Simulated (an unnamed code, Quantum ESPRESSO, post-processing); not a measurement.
# 2H-MoS2, 1 layer: capacitance across a vacuum gap, part 4 of 5

Aim: potential against charge for 2H-MoS2, 1 layer facing a metal electrode, and the capacitance that follows.

Quantum ESPRESSO 7.5; plane-wave DFT, LDA, GBRV ultrasoft pseudopotentials; geometry by the unnamed code with PAW datasets.

So far. Step 8 (Ground state: charge 0.0525 e): The electrode's potential over the Fermi level goes from 9.409 to 12.736 eV, the far face's from 6.105 to 6.120 eV. Step 8 (Ground state: charge 0.0525 e): Gauss's law asks for a slope of 180.95 q/A = 1.081 eV/Å in the gap; the run gives 1.082.

**9. Potential against charge, and the capacitance**

The electrode's potential less the Fermi level by charge of the slab:

```
charge of the slab (1e13 e/cm²)  electrode's potential less the Fermi level (eV)
                          -2.99                                             1.21
                          -1.49                                             2.90
                           0.00                                             5.33
                           1.49                                             7.72
                           2.99                                             9.41
                           5.98                                             12.7
```

Slopes between neighbouring charges; a slope that includes zero charge spans the gap. Table of differential capacitance by charge of the slab:

```
charge of the slab (1e13 e/cm²)  differential capacitance (μF/cm²)
                          -2.24                               1.43
                          -0.75                              0.985
                           0.75                              0.996
                           2.24                               1.43
                           4.49                               1.44
```

**10. SCF with pw.x: between two electrodes with a field of -0.004 Ry/bohr**

bc2 puts electrodes at both ends of the cell; esm_efield times the cell length sets the bias between them, and the slab stays neutral.

bc2.in

```
&control
  prefix = 'bc2'
  outdir = './out'
  pseudo_dir = './pseudo'
  calculation = 'scf'
  tprnfor = .true.
/
&system
  ibrav = 0
  nat = 3
  ntyp = 2
  ecutwfc = 40
  ecutrho = 200
  occupations = 'smearing'
  smearing = 'fd'
  degauss = 0.004
  assume_isolated = 'esm'
  esm_bc = 'bc2'
  esm_efield = -0.004
/
&electrons
  conv_thr = 1e-07
  mixing_beta = 0.4
  electron_maxstep = 120
  mixing_mode = 'local-TF'
/
ATOMIC_SPECIES
  S   32.0600  s_lda_v1.4.uspp.F.UPF
  Mo  95.9500  mo_lda_v1.uspp.F.UPF
CELL_PARAMETERS angstrom
  3.18480936578255 -0.00000000000000 0.00000000000000
  -1.59240468289127 2.75812581697829 0.00000000000000
  0.00000000000000 0.00000000000000 19.26259773800000
ATOMIC_POSITIONS crystal
  S   0.333333333333 0.666666666667 -0.081140378633
  Mo  0.000000000000 -0.000000000000 0.000000018397
  S   0.333333333333 0.666666666667 0.081140378633
K_POINTS automatic
  36 36 1 0 0 0
```

Command:

```bash
> OMP_NUM_THREADS=1 mpirun -n 4 pw.x -nk 4 -in bc2.in > bc2.out
```

The log of the run:

```text
[banner, memory and clock lines left out]
Program PWSCF v.7.5 starts
[citation notice left out]

[...]
Message from routine setup:
[...]
bravais-lattice index     =            0
     lattice parameter (alat)  =       6.0184  a.u.
     unit-cell volume          =    1141.8498 (a.u.)^3
     number of atoms/cell      =            3
     number of atomic types    =            2
     number of electrons       =        26.00
     number of Kohn-Sham states=           17
     kinetic-energy cutoff     =      40.0000  Ry
     charge density cutoff     =     200.0000  Ry
     scf convergence threshold =      1.0E-07
     mixing beta               =       0.4000
     number of iterations used =            8  local-TF  mixing
     Exchange-correlation= SLA  PZ   NOGX NOGC
                           (   1   1   0   0   0   0   0)

     Effective Screening Medium Method
     Boundary Conditions: Metal-Slab-Metal
     total charge in unit cell        =   0.0000
     field strength                   =  -0.0040 Ry/a.u.
     grid points for fit at edges     =        4

[...]
PseudoPot. # 1 for S  read from file:
     ./pseudo/s_lda_v1.4.uspp.F.UPF
     Pseudo is Ultrasoft + core correction, Zval =  6.0
     Generated by new atomic code, or converted to UPF format
     Using radial grid of  907 points,  6 beta functions with:
                l(1) =   0
                l(2) =   0
                l(3) =   1
                l(4) =   1
                l(5) =   2
                l(6) =   2
     Q(r) pseudized with  8 coefficients,  rinner =    1.300   1.300   1.300
                                                       1.300   1.300

     PseudoPot. # 2 for Mo read from file:
     ./pseudo/mo_lda_v1.uspp.F.UPF
     Pseudo is Ultrasoft + core correction, Zval = 14.0
     Generated by new atomic code, or converted to UPF format
     Using radial grid of  889 points,  6 beta functions with:
                l(1) =   0
                l(2) =   0
                l(3) =   1
                l(4) =   1
                l(5) =   2
                l(6) =   2
     Q(r) pseudized with  6 coefficients,  rinner =    1.000   1.000   1.000
                                                       1.000   1.000

     atomic species   valence    mass     pseudopotential
     S                 6.00    32.06000     S ( 1.00)
     Mo               14.00    95.95000     Mo( 1.00)

      6 Sym. Ops. (no inversion) found

[...]
number of k points=   127  Fermi-Dirac smearing, width (Ry)=  0.0040

     Number of k-points >= 100: set verbosity='high' to print them.

     Dense  grid:    54709 G-vectors     FFT dimensions: (  27,  27, 180)

     Smooth grid:    38823 G-vectors     FFT dimensions: (  25,  25, 150)

     Initial potential from superposition of free atoms

     starting charge      25.9991, renormalised to      26.0000

     negative rho (up, down):  2.865E-03 0.000E+00
     Starting wfcs are   21 randomized atomic wfcs

     Self-consistent Calculation

     iteration #  1     ecut=    40.00 Ry     beta= 0.40
     Davidson diagonalization with overlap
     ethr =  1.00E-02,  avg # of iterations =  1.1

     Threshold (ethr) on eigenvalues was too large:
     Diagonalizing with lowered threshold

     Davidson diagonalization with overlap
     c_bands:  1 eigenvalues not converged
     c_bands:  1 eigenvalues not converged
     ethr =  9.73E-05,  avg # of iterations = 17.7

     negative rho (up, down):  1.665E-03 0.000E+00

     total energy              =    -187.90185846 Ry
     estimated scf accuracy    <       0.11520737 Ry

     iteration #  2     ecut=    40.00 Ry     beta= 0.40
[...]
negative rho (up, down):  4.320E-04 0.000E+00

[...]
total energy              =    -187.86548754 Ry
     estimated scf accuracy    <       0.08178212 Ry

     iteration #  3     ecut=    40.00 Ry     beta= 0.40
[...]
negative rho (up, down):  3.122E-04 0.000E+00

[...]
total energy              =    -187.87408652 Ry
     estimated scf accuracy    <       0.01610229 Ry

     iteration #  4     ecut=    40.00 Ry     beta= 0.40
[...]
negative rho (up, down):  3.161E-04 0.000E+00

[...]
total energy              =    -187.88244384 Ry
     estimated scf accuracy    <       0.00361851 Ry

     iteration #  5     ecut=    40.00 Ry     beta= 0.40
[...]
negative rho (up, down):  3.092E-04 0.000E+00

[...]
total energy              =    -187.88517154 Ry
     estimated scf accuracy    <       0.00297959 Ry

     iteration #  6     ecut=    40.00 Ry     beta= 0.40
[...]
negative rho (up, down):  4.935E-04 0.000E+00

[...]
total energy              =    -187.88576387 Ry
     estimated scf accuracy    <       0.00183444 Ry

[...]
iteration # 16     ecut=    40.00 Ry     beta= 0.40
[...]
negative rho (up, down):  2.958E-03 0.000E+00

[...]
total energy              =    -187.88473805 Ry
     estimated scf accuracy    <       0.00000035 Ry

     iteration # 17     ecut=    40.00 Ry     beta= 0.40
[...]
negative rho (up, down):  2.995E-03 0.000E+00

[...]
total energy              =    -187.88472660 Ry
     estimated scf accuracy    <       0.00000304 Ry

     iteration # 18     ecut=    40.00 Ry     beta= 0.40
[...]
negative rho (up, down):  3.008E-03 0.000E+00

[...]
total energy              =    -187.88472426 Ry
     estimated scf accuracy    <       0.00000138 Ry

     iteration # 19     ecut=    40.00 Ry     beta= 0.40
[...]
negative rho (up, down):  2.986E-03 0.000E+00

[...]
End of self-consistent calculation

     Number of k-points >= 100: set verbosity='high' to print the bands.

     the Fermi energy is    -6.3131 ev

!    total energy              =    -187.88474361 Ry
     estimated scf accuracy    <       0.00000010 Ry
     smearing contrib. (-TS)   =      -0.00000000 Ry
     internal energy E=F+TS    =    -187.88474360 Ry

     The total energy is F=E-TS. E is the sum of the following terms:
     one-electron contribution =   -4273.37882505 Ry
     hartree contribution      =    2131.19303384 Ry
     xc contribution           =     -36.04543259 Ry
     ewald contribution        =    1990.34648020 Ry

     convergence has been achieved in  19 iterations

     negative rho (up, down):  2.986E-03 0.000E+00

     Forces acting on atoms (cartesian axes, Ry/au):

     atom    1 type  1   force =     0.00000000    0.00000000    0.02425228
     atom    2 type  2   force =     0.00000000    0.00000000   -0.00038316
     atom    3 type  1   force =     0.00000000    0.00000000   -0.02382732

     Total force =     0.034001     Total SCF correction =     0.000700

[...]
```

Read from the output:

```
Fermi energy                                                   : -6.313 eV
slope of the potential below                                   : 0.1398 eV/Å
vacuum line at the lower end of the cell, over the Fermi level : 4.332 eV
slope of the potential above                                   : 0.1398 eV/Å
vacuum line at the upper end of the cell, over the Fermi level : 6.313 eV
```

Electrostatic potential energy of an electron; zero at the Fermi level, which the smearing puts inside the gap. Potential energy, planar mean against z:

z (Å), potential energy, planar mean (eV) and a bar from the least value:
```
     -9.5        4.3 ############################
     -9.0        4.4 ############################
     -8.5        4.5 ############################
     -8.0        4.6 ############################
     -7.5        4.6 #############################
     -7.0        4.7 #############################
     -6.5        4.8 #############################
     -6.0        4.8 #############################
     -5.5        4.9 #############################
     -5.0        5.0 #############################
     -4.5        5.0 #############################
     -4.0        5.1 #############################
     -3.5        5.1 #############################
     -3.0        4.7 #############################
     -2.5        2.6 ###########################
     -2.0       -6.4 ###################
     -1.5      -14.1 ############
     -1.0       -7.1 ##################
     -0.5      -14.2 ############
      0.0      -27.5 
      0.5      -14.2 ############
      1.0       -7.1 ##################
      1.5      -14.1 ############
      2.0       -6.4 ###################
      2.5        2.6 ###########################
      3.0        4.8 #############################
      3.5        5.3 #############################
      4.0        5.5 #############################
      4.5        5.6 #############################
      5.0        5.7 #############################
      5.5        5.7 ##############################
      6.0        5.8 ##############################
      6.5        5.9 ##############################
      7.0        5.9 ##############################
      7.5        6.0 ##############################
      8.0        6.1 ##############################
      8.5        6.2 ##############################
      9.0        6.2 ##############################
      9.5        6.3 ##############################
```

The set field of -0.103 V/Å over 19.3 Å is a bias of 1.98 V; the two ends of the cell differ by 1.98 eV. The slope in the vacuum is 0.140 eV/Å in size, more than the set field, because the slab carries little of the drop.

**11. SCF with pw.x, with diagonalization = paro**

A sensitivity test on the input.

q3.w0.in

```
&control
  prefix = 'q3.w0'
  outdir = './out'
  pseudo_dir = './pseudo'
  calculation = 'scf'
  tprnfor = .true.
/
&system
  ibrav = 0
  nat = 3
  ntyp = 2
  ecutwfc = 40
  ecutrho = 200
  occupations = 'smearing'
  smearing = 'fd'
  degauss = 0.004
  assume_isolated = 'esm'
  esm_bc = 'bc3'
  tot_charge = 0.0131
/
&electrons
  conv_thr = 1e-08
  mixing_beta = 0.4
  electron_maxstep = 120
  mixing_mode = 'local-TF'
  diagonalization = 'paro'
/
ATOMIC_SPECIES
  S   32.0600  s_lda_v1.4.uspp.F.UPF
  Mo  95.9500  mo_lda_v1.uspp.F.UPF
CELL_PARAMETERS angstrom
  3.18480936578255 -0.00000000000000 0.00000000000000
  -1.59240468289127 2.75812581697829 0.00000000000000
  0.00000000000000 0.00000000000000 19.26259773800000
ATOMIC_POSITIONS crystal
  S   0.333333333333 0.666666666667 -0.029226300709
  Mo  0.000000000000 -0.000000000000 0.051914096322
  S   0.333333333333 0.666666666667 0.133054456558
K_POINTS automatic
  36 36 1 0 0 0
```

Command:

```bash
> OMP_NUM_THREADS=1 mpirun -n 4 pw.x -nk 4 -in q3.w0.in > q3.w0.out
```

The log of the run:

```text
[banner, memory and clock lines left out]
Program PWSCF v.7.5 starts
[citation notice left out]

[...]
Message from routine setup:
[...]
bravais-lattice index     =            0
     lattice parameter (alat)  =       6.0184  a.u.
     unit-cell volume          =    1141.8498 (a.u.)^3
     number of atoms/cell      =            3
     number of atomic types    =            2
     number of electrons       =        25.99
     number of Kohn-Sham states=           17
     kinetic-energy cutoff     =      40.0000  Ry
     charge density cutoff     =     200.0000  Ry
     scf convergence threshold =      1.0E-08
     mixing beta               =       0.4000
     number of iterations used =            8  local-TF  mixing
     Exchange-correlation= SLA  PZ   NOGX NOGC
                           (   1   1   0   0   0   0   0)

     Effective Screening Medium Method
     Boundary Conditions: Vacuum-Slab-Metal
     total charge in unit cell        =   0.0131
     grid points for fit at edges     =        4

[...]
PseudoPot. # 1 for S  read from file:
     ./pseudo/s_lda_v1.4.uspp.F.UPF
     Pseudo is Ultrasoft + core correction, Zval =  6.0
     Generated by new atomic code, or converted to UPF format
     Using radial grid of  907 points,  6 beta functions with:
                l(1) =   0
                l(2) =   0
                l(3) =   1
                l(4) =   1
                l(5) =   2
                l(6) =   2
     Q(r) pseudized with  8 coefficients,  rinner =    1.300   1.300   1.300
                                                       1.300   1.300

     PseudoPot. # 2 for Mo read from file:
     ./pseudo/mo_lda_v1.uspp.F.UPF
     Pseudo is Ultrasoft + core correction, Zval = 14.0
     Generated by new atomic code, or converted to UPF format
     Using radial grid of  889 points,  6 beta functions with:
                l(1) =   0
                l(2) =   0
                l(3) =   1
                l(4) =   1
                l(5) =   2
                l(6) =   2
     Q(r) pseudized with  6 coefficients,  rinner =    1.000   1.000   1.000
                                                       1.000   1.000

     atomic species   valence    mass     pseudopotential
     S                 6.00    32.06000     S ( 1.00)
     Mo               14.00    95.95000     Mo( 1.00)

      6 Sym. Ops. (no inversion) found

[...]
number of k points=   127  Fermi-Dirac smearing, width (Ry)=  0.0040

     Number of k-points >= 100: set verbosity='high' to print them.

     Dense  grid:    54709 G-vectors     FFT dimensions: (  27,  27, 180)

     Smooth grid:    38823 G-vectors     FFT dimensions: (  25,  25, 150)

     Initial potential from superposition of free atoms

     starting charge      25.9991, renormalised to      25.9869

     negative rho (up, down):  2.749E-03 0.000E+00
     Starting wfcs are   21 randomized atomic wfcs

     Self-consistent Calculation

     iteration #  1     ecut=    40.00 Ry     beta= 0.40
     ParO style diagonalization
     ethr =  1.00E-02,  avg # of iterations = 11.9

     Threshold (ethr) on eigenvalues was too large:
     Diagonalizing with lowered threshold

     ParO style diagonalization
     ethr =  4.81E-04,  avg # of iterations =  9.8

     negative rho (up, down):  1.465E-03 0.000E+00

     total energy              =    -187.90022560 Ry
     estimated scf accuracy    <       0.14501393 Ry

     iteration #  2     ecut=    40.00 Ry     beta= 0.40
     ParO style diagonalization
[...]
negative rho (up, down):  3.216E-04 0.000E+00

[...]
total energy              =    -187.86587748 Ry
     estimated scf accuracy    <       0.08936803 Ry

     iteration #  3     ecut=    40.00 Ry     beta= 0.40
     ParO style diagonalization
[...]
negative rho (up, down):  2.665E-04 0.000E+00

[...]
total energy              =    -187.88048331 Ry
     estimated scf accuracy    <       0.00725849 Ry

     iteration #  4     ecut=    40.00 Ry     beta= 0.40
     ParO style diagonalization
[...]
negative rho (up, down):  2.010E-04 0.000E+00

[...]
total energy              =    -187.88031869 Ry
     estimated scf accuracy    <       0.00564582 Ry

     iteration #  5     ecut=    40.00 Ry     beta= 0.40
     ParO style diagonalization
[...]
negative rho (up, down):  1.997E-04 0.000E+00

[...]
total energy              =    -187.87984045 Ry
     estimated scf accuracy    <       0.00208792 Ry

     iteration #  6     ecut=    40.00 Ry     beta= 0.40
     ParO style diagonalization
[...]
negative rho (up, down):  4.470E-04 0.000E+00

[...]
total energy              =    -187.87934747 Ry
     estimated scf accuracy    <       0.00117257 Ry

[...]
iteration # 15     ecut=    40.00 Ry     beta= 0.40
     ParO style diagonalization
[...]
negative rho (up, down):  2.932E-03 0.000E+00

[...]
total energy              =    -187.87830946 Ry
     estimated scf accuracy    <       0.00000027 Ry

     iteration # 16     ecut=    40.00 Ry     beta= 0.40
     ParO style diagonalization
[...]
negative rho (up, down):  2.912E-03 0.000E+00

[...]
total energy              =    -187.87833803 Ry
     estimated scf accuracy    <       0.00000008 Ry

     iteration # 17     ecut=    40.00 Ry     beta= 0.40
     ParO style diagonalization
[...]
negative rho (up, down):  2.906E-03 0.000E+00

[...]
total energy              =    -187.87833533 Ry
     estimated scf accuracy    <       0.00000001 Ry

     iteration # 18     ecut=    40.00 Ry     beta= 0.40
     ParO style diagonalization
[...]
negative rho (up, down):  2.902E-03 0.000E+00

[...]
End of self-consistent calculation

     Number of k-points >= 100: set verbosity='high' to print the bands.

     the Fermi energy is    -7.7238 ev

!    total energy              =    -187.87834160 Ry
     estimated scf accuracy    <          6.4E-09 Ry
     smearing contrib. (-TS)   =      -0.00019130 Ry
     internal energy E=F+TS    =    -187.87815030 Ry

     The total energy is F=E-TS. E is the sum of the following terms:
     one-electron contribution =   -8173.70642990 Ry
     hartree contribution      =    4080.74310171 Ry
     xc contribution           =     -36.03740901 Ry
     ewald contribution        =    3941.12258690 Ry

     convergence has been achieved in  18 iterations

     negative rho (up, down):  2.902E-03 0.000E+00

     Forces acting on atoms (cartesian axes, Ry/au):

     atom    1 type  1   force =     0.00000000    0.00000000    0.02418353
     atom    2 type  2   force =     0.00000000    0.00000000   -0.00033248
     atom    3 type  1   force =     0.00000000   -0.00000000   -0.02378814

     Total force =     0.033924     Total SCF correction =     0.000207

[...]
```

Beside the run it was changed from:

```
                                                           quantity  this run  unchanged run  difference
vacuum line at the upper end of the cell, over the Fermi level (eV)     7.724          7.724           0
vacuum line at the lower end of the cell, over the Fermi level (eV)     6.080          6.081     -5.6e-4
                                                     SCF iterations        18             19
```

This run starts from superposed atoms, the unchanged one from a saved density, so their iteration counts don't compare.

Levels move by up to 1 meV, which is small.

(Part 4 of 5 ends here.)

[Logs are printed without paths, hosts, clocks, repeated set-up lines and the standing remarks that a program may print on its own settings, such as how far it seeks lower states.]

[Hosts, paths, dates, database ids (printed as entryN), source tags and the programs' standing remarks are cut or masked in the printed files.]

[Maps of the electrostatic potential energy from the unnamed code leave out the sawtooth potential of an applied field or a dipole correction, so their vacuum need not be flat; planar profiles and work functions include it.]
